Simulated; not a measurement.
Computed with an electronic-structure code, DFT PBE, scalar-relativistic, plane waves, PAW. All cells share a 420 eV cutoff and Γ-centred k meshes spaced at most about 0.3 Å⁻¹ (2π included). No spin polarisation.

Temperature and zero-point effects are left out.

Two forms of ZnCdTeS₄ were relaxed alike.

A.

Space group Cm (No. 8). a = 7.024 Å, b = 3.973 Å, c = 12.230 Å, α = 90.00°, β = 100.65°, γ = 90.00°
```tsv
atom	site	symmetry	x	y	z
Zn	2a	m	0.0880	0.5000	0.9563
Cd	2a	m	0.1636	0.0000	0.6788
Te	2a	m	0.3633	0.5000	0.3333
S	2a	m	0.4381	0.0000	0.2097
S	2a	m	0.0190	0.5000	0.7531
S	2a	m	0.4333	0.5000	0.0076
S	2a	m	0.1757	0.0000	0.4642
```

B.

Space group Imma (No. 74). a = 7.523 Å, b = 7.710 Å, c = 11.179 Å, α = 90.00°, β = 90.00°, γ = 90.00°
```json
{"atom": "Zn", "site": "4c", "symmetry": ".2/m.", "x": "0.7500", "y": "0.7500", "z": "0.7500"}
{"atom": "Cd", "site": "4e", "symmetry": "mm2", "x": "0.0000", "y": "0.2500", "z": "0.6497"}
{"atom": "Te", "site": "4a", "symmetry": "2/m..", "x": "0.0000", "y": "0.5000", "z": "0.0000"}
{"atom": "S", "site": "8h", "symmetry": "m..", "x": "0.5000", "y": "0.5348", "z": "0.7392"}
{"atom": "S", "site": "8i", "symmetry": ".m.", "x": "0.7489", "y": "0.7500", "z": "0.5121"}
```

**Question.** Which is lower in energy, and by how much?

**Answer.** B is lower, by 13 meV/atom. A has space group Cm (No. 8), 24.0 Å³/atom and a gap of 0.15 eV on its mesh; B has space group Imma (No. 74), 23.2 Å³/atom and a gap of 0.82 eV. Counting S atoms around Cd, Te and Zn (those within 1.25 times the shortest such distance or 1.15 times the sum of covalent radii, 1.27 where that leaves under three; a plus sign parts nearer from farther groups), A has Zn 4, Cd 4, Te 3+3 and B has Zn 6, Cd 4, Te 6. In A, around Zn lie 4 S at 2.39–2.44 Å; around Cd lie 4 S at 2.48–2.64 Å; Te is surrounded by 3 S at 2.46–2.61 Å and 3 S at 3.00–3.09 Å; S on its first site has 2 Te at 2.61 Å and 1 Te at 3.09 Å; 3 more sites not described. In B, Zn has 6 S at 2.51–2.66 Å; around Cd lie 4 S at 2.52–2.62 Å; around Te lie 6 S at 2.69 Å; S on its first site is surrounded by 2 Zn at 2.51 Å, 1 Cd at 2.52 Å and 1 Te at 2.69 Å; 1 more site not described. Origin: A, invented, then shaken at random and relaxed again; B, invented.

Weakly bound directions are ill-defined at this level, which has no dispersion term (Cm), and this can change margins and order among such cells. Spin–orbit coupling, which can matter for Te, is left out. Kohn–Sham gaps at this level usually fall short of measured ones. The missing spin–orbit coupling can work the other way here. Cells relaxed within their symmetry can be saddle points.
